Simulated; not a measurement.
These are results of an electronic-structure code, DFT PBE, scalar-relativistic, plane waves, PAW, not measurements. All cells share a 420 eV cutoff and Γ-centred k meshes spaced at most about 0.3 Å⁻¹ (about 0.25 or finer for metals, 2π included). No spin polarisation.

All energies are static (0 K, no zero-point motion).

**Question.** Order these relaxed structures of Hg3GeO by energy, lowest first, with the energy over the lowest of them.
A.

```cif
data_structure
_symmetry_space_group_name_H-M 'P4/mmm'
_symmetry_Int_Tables_number 123
_cell_length_a 3.1413
_cell_length_b 3.1413
_cell_length_c 11.0059
_cell_angle_alpha 90.000
_cell_angle_beta 90.000
_cell_angle_gamma 90.000
_cell_volume 108.60
loop_
_atom_site_label
_atom_site_type_symbol
_atom_site_symmetry_multiplicity
_atom_site_Wyckoff_symbol
_atom_site_fract_x
_atom_site_fract_y
_atom_site_fract_z
_atom_site_occupancy
Ge1 Ge 1 b 0.00000 0.00000 0.50000 1
Hg1 Hg 2 g 0.00000 0.00000 0.76176 1
Hg2 Hg 1 c 0.50000 0.50000 0.00000 1
O1 O 1 d 0.50000 0.50000 0.50000 1
```

B.

```cif
data_structure
_symmetry_space_group_name_H-M 'P6/mmm'
_symmetry_Int_Tables_number 191
_cell_length_a 6.2347
_cell_length_b 6.2347
_cell_length_c 3.7601
_cell_angle_alpha 90.000
_cell_angle_beta 90.000
_cell_angle_gamma 120.000
_cell_volume 126.58
loop_
_atom_site_label
_atom_site_type_symbol
_atom_site_symmetry_multiplicity
_atom_site_Wyckoff_symbol
_atom_site_fract_x
_atom_site_fract_y
_atom_site_fract_z
_atom_site_occupancy
Ge1 Ge 1 b 0.00000 0.00000 0.50000 1
Hg1 Hg 3 g 0.50000 0.00000 0.50000 1
O1 O 1 a 0.00000 0.00000 0.00000 1
```

C.

```cif
data_structure
_symmetry_space_group_name_H-M 'Immm'
_symmetry_Int_Tables_number 71
_cell_length_a 3.8103
_cell_length_b 5.6452
_cell_length_c 11.1598
_cell_angle_alpha 90.000
_cell_angle_beta 90.000
_cell_angle_gamma 90.000
_cell_volume 240.04
loop_
_atom_site_label
_atom_site_type_symbol
_atom_site_symmetry_multiplicity
_atom_site_Wyckoff_symbol
_atom_site_fract_x
_atom_site_fract_y
_atom_site_fract_z
_atom_site_occupancy
Ge1 Ge 2 c 0.50000 0.50000 0.00000 1
Hg1 Hg 2 b 0.50000 0.00000 0.00000 1
Hg2 Hg 4 i 0.50000 0.50000 0.73338 1
O1 O 2 d 0.00000 0.50000 0.00000 1
```

**Answer.** A (0 meV/atom), C (57 meV/atom), B (75 meV/atom). Forms: A P4/mmm; C Immm; B P6/mmm. Counting Ge or Hg atoms around O (for each partner element, those within 1.25 times its shortest distance or 1.15 times the sum of covalent radii, where it is the nearest in units of that sum or under 1.3; the shortest distance is added where it is long for a bond): A has O 4 from 2.2 Å; C has O 2; B has O 2. All come from invented guesses.

The k mesh leaves some 4 meV/atom of noise in the energy of each metallic cell. No dispersion correction is applied, so the spacing and binding between layers, chains or molecules are poorly described (P4/mmm), and this can change margins and order among such cells. These runs have no spin–orbit coupling, which can matter for Hg. Cells relaxed within their symmetry can be saddle points. Some types were kept out of the candidates beforehand, so the set may lack a known form.
